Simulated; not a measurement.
# What a trial cell of InAs₃ relaxes into

Method: DFT PBE, scalar-relativistic, plane waves, PAW. Cutoff 420 eV, Γ-centred k mesh, Gaussian smearing, no spin polarisation in the final step.

InAs₃ was placed on the BiF3 (D0_3) structure type (Fm-3m, No. 225), with In in place of Bi, As in place of F, at a guessed volume.

```xyz
4
Lattice="0.0000 3.6712 3.6712 3.6712 0.0000 3.6712 3.6712 3.6712 0.0000" Properties=species:S:1:pos:R:3 pbc="T T T"
In    0.0000    0.0000    0.0000
As    3.6712    3.6712    3.6712
As    1.8356    1.8356    1.8356
As    5.5067    5.5067    5.5067
```

Cell and atoms relax at zero pressure; the relaxation can't lower the symmetry of the start. After a coarse first stage the cell is made exact in the group found at 0.06 Å.

The zero of energy is the elements' standard structures at the same level; no fitted shifts are applied.

**Question.** Which crystal results?

**Answer.** It keeps Fm-3m (No. 225). The result has the BiF3 (D0_3) structure. Conventional cell: a = 6.933 Å. Around In lie 8 As at 3.00 Å and 6 As at 3.47 Å; As on Wyckoff site b (1 atom of the primitive cell) has 8 As at 3.00 Å and 6 In at 3.47 Å; As on Wyckoff site c (2 atoms of the primitive cell) is coordinated by 4 As at 3.00 Å, 4 In at 3.00 Å and 6 As at 3.47 Å.

```
In As
1.0
     0.00000    3.46643    3.46643
     3.46643    0.00000    3.46643
     3.46643    3.46643    0.00000
In As
1 3
Direct
  0.00000 0.00000 0.00000
  0.50000 0.50000 0.50000
  0.25000 0.25000 0.25000
  0.75000 0.75000 0.75000
```

**Question.** What are its volume, energy, density and gap?

**Answer.** The volume per atom is 20.83 Å³. The density is 6.77 g/cm³, the energy over the elements is 0.34 eV/atom and the gap on the 12×12×12 mesh is 0 eV (a metal).

The final run used a 12×12×12 mesh on its 4-atom cell and 0.10 eV smearing. The k mesh leaves about 4 meV/atom of noise in metals. Symmetry constrained the relaxation, so the result can be a saddle point.

Cost: 3 runs of about 1.1 core-minutes in all, on Intel Xeon Platinum 8259CL (Skylake/Cascade Lake) (shared hosts).